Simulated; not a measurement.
input.yaml

```yaml
crystal:
  lattice:
    - [2.7769508556, 0.0, 0.0]
    - [-1.3884754278, 2.404909986, 0.0]
    - [0.0, 0.0, 4.4662889118]
  atoms:
    - { symbol: Rh, position: [0.3333333333, 0.6666666667, 0.25] }
    - { symbol: Rh, position: [0.6666666667, 0.3333333333, 0.75] }
hamiltonian:
  xc: blyp
  pseudopotentials:
    kind: paw
    paw:
      Rh: "pseudopotentials/Rh.paw"
basis:
  ecutwfc: 420
  fft_grid_basis: typed
kpoints:
  mp_grid: { grid: [15, 15, 8], shift: [0, 0, 0] }
magnetization:
  spin_polarized: false
scf:
  occupations: { method: fermi_dirac, width: 0.1 }
  lower_state_search: "off"
output:
  stress: true
  write_density: true
  write_potential: true
  elf: true
  volumetric_format: npy
```

and its output:

```
Engine: dft, aarch64-unknown-linux-gnu
Pseudopotentials: kind: paw
Pseudopotential: Rh, paw, valence charge 17, recommended cutoff 420 eV (normal) 
Functional definition: BLYP
  parameter beta = 0.0042
  parameter a = 0.04918
  parameter b = 0.132
  parameter c = 0.2533
  parameter d = 0.349
  exchange = b88_x(beta = beta)
  correlation = lyp_c(a = a, b = b, c = c, d = d)
Crystal: 2 atoms, lattice volume = 29.827 Å³
Basis set: ecut = 420 eV, 579 PW (Γ), exchange–correlation on 40×40×60 points (8 copies of the dense FFT grid, shifted against one another)
Bands: 21, of which v1, the nominal top of the filled ones, is band 17 counted from 1 (16 counted from 0)
Symmetry: 24 space group operations
Space group: P63/mmc (ITA 194), of the structure as read, at distance tolerance 3.1e-5 Å
k-points: 135 of 1800
Non-local potential: Rh, projectors of the file, l = 0: 3, l = 1: 2, l = 2: 2, l = 3: 1
PAW form: soft (Blöchl's): semilocal exchange-correlation on the pseudo side does not see the compensation charge
PAW frozen core: Rh, regenerated for the run's functional, and the local potential with it (the file was generated under x = pbe(κ = 0.804, μ = 0.2195149727645171), c = pbe(β = 0.06672455060314922))
PAW one-centre angular grid: Rh, 590 points (default); XC on 64 Gauss nodes
Initial density: superposition of atomic densities (neutral atoms: chi_scale 0, normalization atom), corrected by the library's trained network
Initial wavefunctions: pseudopotential atomic-orbital guess
Functional: x = b88, c = lyp
SCF iter   1: F=—  HF=-12834.223971 eV  |F-HF|=—  |Δ(HF+E_count)|=         —  Δρ=1.60e-2  dr2=6.79e-2  ethr=1.77e-3  ⟨swp⟩=4.8  Hψ=10951  notcnv=0
SCF iter   2: F=—  HF=-12834.214746 eV  |F-HF|=—  |Δ(HF+E_count)|=   9.22e-3  Δρ=8.57e-3  dr2=1.98e-2  ethr=2.00e-4  ⟨swp⟩=1.0  Hψ=3916  notcnv=0
SCF iter   3: F=—  HF=-12834.211957 eV  |F-HF|=—  |Δ(HF+E_count)|=   2.79e-3  Δρ=8.12e-4  dr2=1.33e-4  ethr=5.83e-5  ⟨swp⟩=2.0  Hψ=3957  notcnv=0
SCF iter   4: F=—  HF=-12834.212018 eV  |F-HF|=—  |Δ(HF+E_count)|=   6.10e-5  Δρ=1.29e-4  dr2=3.00e-6  ethr=3.90e-7  ⟨swp⟩=2.1  Hψ=4304  notcnv=0
SCF iter   5: F=—  HF=-12834.212036 eV  |F-HF|=—  |Δ(HF+E_count)|=   1.80e-5  Δρ=3.98e-5  dr2=1.52e-7  ethr=8.83e-9  ⟨swp⟩=2.3  Hψ=4768  notcnv=0
SCF iter   6: F=-12834.212036 eV  HF=-12834.212036 eV  |F-HF|=1.05e-9  |Δ(HF+E_count)|=   3.47e-8  Δρ=6.38e-6  dr2=4.54e-9  ethr=2.94e-10  ⟨swp⟩=8.0  Hψ=18330  notcnv=0
SCF 1 converged in 6 iterations: F = -12834.212036 eV  dr2 = 4.54e-9
SCF converged after 6 iterations
Free energy (F): -12834.212036 eV
Harris-Foulkes:  -12834.212036 eV  (|F-HF|=1.05e-9)
Internal energy: -12834.085183 eV  (E = F + TS)
E sigma→0 (E₀):  -12834.148610 eV
Entropy (-TS):   -0.126853 eV (-63.426 meV/atom)
Fermi energy:    20.712498 eV
--- Per-component energies (eV) ---
  E_band       = -217.855468
  E_kinetic    = 1145.058097
  E_local      = -3335.723201  (includes V_loc(G=0)·N_el)
  E_nonlocal   = 710.297943
  E_hartree    = 1174.674097
  E_xc         = -436.317741
  E_vxc        = -546.156696  (∫ρ·V_xc dr)
  E_paw        = -7209.546072  (= ΣΔE_a)
  E_vpaw       = -540.678938  (= ΣTr[D̂ρ^β])
  E_aug_tail   = 0.001657  (compensation charges beyond the density's cutoff)
  E_ewald      = -4882.706107
  E_core_change = 0.176143  (= ΣΔE_core)
  E_smearing   = -0.126853  (= −TS)
  E_closure    = -0.000000  (closes the sum)
  Σ components = -12834.212036   (vs F -12834.212036, Δ=0.00e0)
--- Stress (GPa, compression-positive) ---
        0.032961      -0.000000       0.000000
       -0.000000       0.032961       0.000000
        0.000000       0.000000      -0.153060
  P = ⅓ Tr σ = -0.0290 GPa (-0.290 kbar)
--- Band table (eV; the first three rows and the last of 135) ---
  k-point 0: bands = ["-57.9260", "-57.8415", "-26.0767", "-25.5745", "-25.5745", "-25.5011", "-25.4892", "-25.4892", "13.4425", "15.2425", "18.0234", "18.0546", "18.0546", "18.5135", "18.5135", "18.9944", "18.9944", "20.8388", "20.8388", "21.8796", "28.6717"]
  k-point 1: bands = ["-57.9228", "-57.8447", "-26.0554", "-25.5713", "-25.5713", "-25.5236", "-25.4924", "-25.4924", "13.5925", "15.2804", "17.9687", "17.9883", "17.9883", "18.4473", "18.4473", "19.1549", "19.1549", "20.8299", "20.8299", "21.2644", "29.4857"]
  k-point 2: bands = ["-57.9137", "-57.8539", "-25.9944", "-25.5875", "-25.5620", "-25.5620", "-25.5017", "-25.5017", "14.0187", "15.3678", "17.8379", "17.8935", "17.8935", "18.2834", "18.2834", "19.5170", "19.5170", "19.9905", "20.7716", "20.7716", "31.3583"]
  k-point 134: bands = ["-57.8285", "-57.8285", "-25.9431", "-25.9431", "-25.8120", "-25.8120", "-25.5996", "-25.5996", "16.4584", "16.4584", "17.0158", "17.0158", "18.0143", "18.0143", "19.1060", "19.1060", "20.8942", "20.8942", "27.8726", "27.8726", "29.8872"]
```

Cost: the BLYP equation of state behind this (2 atoms in its input) took 2.2 s on 2 threads of Arm Neoverse V2. The host was shared with other jobs. The program was a development build.
